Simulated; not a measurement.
# ZrGeTe: the cost of one run

Method: DFT PBEsol, scalar-relativistic, plane waves, PAW.

1 further run of the same task is left out (set aside as unsound or not needed). Runs told in other sessions of the task aren't counted.

## 1. The structure to begin with

The structure is tetragonal, space group P4/nmm (No. 129). The conventional cell has a = 3.600 Å, b = 3.600 Å, c = 7.996 Å, α = 90.00°, β = 90.00°, γ = 90.00°. Around Zr (site symmetry 4mm) lie 5 S at 2.68 to 2.75 Å and 4 Ge at 2.85 Å. Ge (site symmetry -4m2) is surrounded by 4 Ge at 2.55 Å and 4 Zr at 2.85 Å. Around S (site symmetry 4mm) lie 5 Zr at 2.68 to 2.75 Å.

Structure file:

```cif
data_structure
_symmetry_space_group_name_H-M 'P4/nmm:1'
_symmetry_Int_Tables_number 129
_cell_length_a 3.6001
_cell_length_b 3.6001
_cell_length_c 7.9958
_cell_angle_alpha 90.000
_cell_angle_beta 90.000
_cell_angle_gamma 90.000
_cell_volume 103.63
loop_
_atom_site_label
_atom_site_type_symbol
_atom_site_symmetry_multiplicity
_atom_site_Wyckoff_symbol
_atom_site_fract_x
_atom_site_fract_y
_atom_site_fract_z
_atom_site_occupancy
Zr1 Zr 2 c 0.00000 0.50000 0.27654 1
Ge1 Ge 2 a 0.00000 0.00000 0.00000 1
S1 S 2 c 0.00000 0.50000 0.62014 1
```

This cell was relaxed beforehand with the same method: volume 17.27 Å³/atom, gap on the mesh none (metal).

## 2. S → Te: the starting cell

The start of ZrGeTe: fractional positions of relaxed ZrGeS, cell scaled by 1.055, a guess from tabulated radii.

## 3. A first look at the start (ZrGeTe)

input.yaml reads:

```yaml
crystal:
  lattice:
    - [3.7988124869, 0.0, 0.0]
    - [0.0, 3.7988124869, 0.0]
    - [0.0, 0.0, 8.4372136243]
  atoms:
    - { symbol: Zr, position: [0.0, 0.5, 0.2765405934] }
    - { symbol: Zr, position: [0.5, 0.0, 0.7234594066] }
    - { symbol: Ge, position: [0.0, 0.0, 0.0] }
    - { symbol: Ge, position: [0.5, 0.5, 0.0] }
    - { symbol: Te, position: [0.0, 0.5, 0.6201431986] }
    - { symbol: Te, position: [0.5, 0.0, 0.3798568014] }
basis:
  ecutwfc: 420
kpoints:
  mp_grid: { grid: [6, 6, 2] }
hamiltonian:
  xc: pbesol
scf:
  occupations: { method: gaussian, width: 0.1 }
output:
  forces: true
  stress: true
  eigenvalues: true
```

Started as:

```bash
$ dft run input.yaml --threads 1 --pin off --max-ram 2560MiB --backend cpu --events-out ev --progress --plain --runs-dir out
```

**Question.** How long does this run take on 1 thread of Arm Neoverse V2, shared host, and how much memory does it need?

About 8.4 s, with a peak of 0.44 GiB.
